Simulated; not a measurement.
Computed with an electronic-structure code, DFT PBE, scalar-relativistic, plane waves, PAW. All cells share a 420 eV cutoff and Γ-centred k meshes spaced at most about 0.3 Å⁻¹ (about 0.25 or finer for metals, 2π included). No spin polarisation in the final relaxations.

All energies are static (0 K, no zero-point motion). All come from trial cells, and lower structures may exist.

Problem. Which of these relaxed structures of V₂BN is the lowest in energy?
1. Space group P6_3/mmc (No. 194), hexagonal, a = 2.925 Å, c = 10.063 Å. V has 3 B at 2.08 Å, 3 N at 2.14 Å and 1 V at 2.62 Å; B is surrounded by 6 V at 2.08 Å; around N lie 6 V at 2.14 Å.
2. Space group P4/mmm (No. 123), tetragonal, a = 2.510 Å, c = 5.668 Å. V is surrounded by 4 N at 2.17 Å, 4 B at 2.38 Å and 5 V at 2.51 Å; B has 8 V at 2.38 Å, 4 B at 2.51 Å and 2 N at 2.83 Å; around N lie 8 V at 2.17 Å, 4 N at 2.51 Å and 2 B at 2.83 Å.
3. Space group P4/mmm (No. 123), tetragonal, a = 3.765 Å, c = 2.531 Å. Around V lie 4 B at 2.27 Å, 4 N at 2.27 Å and 6 V at 2.53–2.66 Å; B is surrounded by 8 V at 2.27 Å, 2 B at 2.53 Å and 4 N at 2.66 Å; N is surrounded by 8 V at 2.27 Å, 2 N at 2.53 Å and 4 B at 2.66 Å.
4. Space group P4/mmm (No. 123), tetragonal, a = 3.778 Å, c = 2.936 Å. Around V lie 2 N at 1.89 Å, 4 B at 2.39 Å and 4 V at 2.67 Å; B is surrounded by 8 V at 2.39 Å; N is surrounded by 4 V at 1.89 Å.

Solution. 1. It has space group P6_3/mmc (No. 194); the next, 4, with space group P4/mmm (No. 123), lies 0.34 eV/atom higher. Counting B or N atoms around V (for each partner element, those within 1.25 times its shortest distance or 1.15 times the sum of covalent radii, where it is the nearest in units of that sum or under 1.3; a plus sign parts groups by distance over the sum of covalent radii), the lowest has V 6 and the next has V 2+4.

Trial moments died out on the coarse mesh in P6_3/mmc and P4/mmm; another magnetic start might hold. Cells relaxed within their symmetry can be saddle points. Some candidate types were left out of the draw beforehand, so a known form may be missing.

Wall times with 4 to 8 atoms in the input, where recorded: PBE single point (4 runs), 8.3 to 20 s each; PBE cell relaxation (4 runs), 53 to 91 s each. They ran on one thread of Arm Neoverse V1. Launch command: `dft run input.yaml --threads 1 --pin off --max-ram 2560MiB --backend cpu --events-out ev --progress --plain --runs-dir out`. This isn't a like-for-like benchmark. The hosts were shared, and the program was a development build.
